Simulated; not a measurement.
The elements of this relaxed trial crystal are hidden behind letters.

```
lattice vectors (Å)
   4.1985   -4.2612    0.0000
   4.1985    4.2612    0.0000
   0.0000    0.0000    3.6762
fractional positions
X 0.5000 0.5000 0.5000
Z 0.0000 0.0000 0.0000
Q 0.6841 0.3159 0.0000
Q 0.2042 0.2042 0.5000
Q 0.7958 0.7958 0.5000
Q 0.3159 0.6841 0.0000
```

Level of theory: DFT PBE, scalar-relativistic, plane waves, PAW. The final run on the 6-atom cell used 420 eV, a Γ-centred 6×6×8 mesh, 0.10 eV smearing and no spin polarisation.

* Space group: Cmmm (No. 65)
* Conventional cell: a = 8.397 Å, b = 8.522 Å, c = 3.676 Å
* Volume per atom: 21.92 Å³
* Density: 3.72 g/cm³
* Energy over the elements: −0.68 eV/atom
* Gap on the 6×6×8 mesh of the 6-atom cell: 0 eV (a metal)

Energies are uncorrected and count from the elements' standard states at the same level.

Question: X is a d-block element of period 4, Z is a p-block element of period 5 and Q is a p-block element of period 3. Which elements are they?

Answer: X = Ti, Z = Sn, Q = S, so the formula is TiSnS4. Density times volume gives a mean mass of 3.72 × 21.92/1.6605 = 49.1 u per atom, and this set has 49.1 u. Around Ti lie 6 S at 2.42–2.48 Å; Sn is surrounded by 4 S at 2.51 Å and 2 S at 2.69 Å; S on a site of symmetry m2m is surrounded by 2 Ti at 2.42 Å and 1 Sn at 2.69 Å; 1 more site not described. Other sets within the hints have nearly the same mass, so mass alone doesn't settle it; this one was computed.

The zero gap may come from the functional, which often closes small gaps. Symmetry constrained the relaxation, so the result can be a saddle point. Another cell of the same search, in P-3m1, lies 137 meV/atom lower, so this cell isn't the stable form at this level.

Time and hardware: 3 of the runs behind this (PBE cell relaxation; inputs of 6 atoms) took 18 s to 2 min of wall time each, on one thread of Intel Xeon Platinum 8488C (Sapphire Rapids). Launch command: `dft run input.yaml --threads 1 --pin off --max-ram 2560MiB --backend cpu --events-out ev --progress --plain --runs-dir out`. The hosts were shared with other jobs. The program was a development build.
